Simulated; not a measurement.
A free-standing 2H monolayer of CrO₂, relaxed with r2SCAN. In-plane lattice: a = 2.599 Å, b = 2.599 Å, γ = 120.0°; thickness between the outer nuclei 2.29 Å. Cr is surrounded by 6 O at 1.89 Å and 6 Cr at 2.60 Å; O is surrounded by 3 Cr at 1.89 Å.

```yaml
crystal:
  lattice:
    - [2.59923, 0.00000, 0.00000]
    - [-1.29962, 2.25100, 0.00000]
    - [0.00000, 0.00000, 28.81477]
  atoms:
    - { symbol: Cr, position: [0.33333, 0.66667, 0.31234] }
    - { symbol: O, position: [0.66667, 0.33333, 0.35208] }
    - { symbol: O, position: [0.66667, 0.33333, 0.27260] }
```
The sheet repeats along a and b alone.

3 runs of the program on this cell differ in the functional (and in the settings that go with it). Levels are in eV from each run's valence top; v1 is the last filled band, c1 the first empty one.

Run A, mean stress -3.5 N/m (compression positive):

| point | v4 | v3 | v2 | v1 | c1 | c2 |
| --- | --- | --- | --- | --- | --- | --- |
| Γ | -3.44 | -3.44 | -2.90 | 0.00 | 2.88 | 2.88 |
| M | -5.33 | -3.30 | -2.97 | -1.14 | 2.09 | 2.28 |
| K | -5.78 | -4.32 | -3.35 | -1.05 | 0.94 | 3.53 |

Run B, mean stress -4.8 N/m (compression positive):

| point | v4 | v3 | v2 | v1 | c1 | c2 |
| --- | --- | --- | --- | --- | --- | --- |
| Γ | -3.41 | -3.41 | -2.72 | 0.00 | 1.68 | 1.68 |
| M | -5.09 | -3.14 | -2.70 | -1.17 | 1.04 | 1.35 |
| K | -5.17 | -4.11 | -3.04 | -1.30 | 0.40 | 2.29 |

Run C, mean stress -3.6 N/m (compression positive):

| point | v4 | v3 | v2 | v1 | c1 | c2 |
| --- | --- | --- | --- | --- | --- | --- |
| Γ | -3.45 | -3.45 | -2.92 | 0.00 | 3.64 | 3.64 |
| M | -5.36 | -3.32 | -2.99 | -1.14 | 2.82 | 3.04 |
| K | -5.81 | -4.34 | -3.38 | -1.02 | 1.64 | 4.30 |

Task: Match the runs to LDA, HSE06, PBE0.

Result: A is HSE06, B is LDA, C is PBE0. In order of the gap: LDA 0.40, HSE06 0.94, PBE0 1.64 eV.

No spin polarisation. The prototype was imposed, so other structures may be more stable.

The program warns that its thresholds are loose for a hybrid's stress.

The meshes of the hybrids are coarse, so their gaps aren't converged to the digits shown.

Wall time of the runs with 3 atoms in the input: LDA single point, 3.8 s on 2 threads; PBE band structure, 4.5 s on 2 threads; r2SCAN relaxation, 24 s on one NVIDIA H100 GPU, with 2 threads; HSE06 single point, 36 s on one NVIDIA H100 GPU, with 2 threads; PBE relaxation, 38 s on one NVIDIA H100 GPU, with 2 threads; PBE0 single point, 59 s on one NVIDIA H100 GPU, with 2 threads. They ran on 2 threads of AMD EPYC 7R13 (Zen 3), plus one NVIDIA H100 GPU for 4 of the runs. Each time covers all that its run computed. The hosts were shared, so the times are rough. The program was a development build.
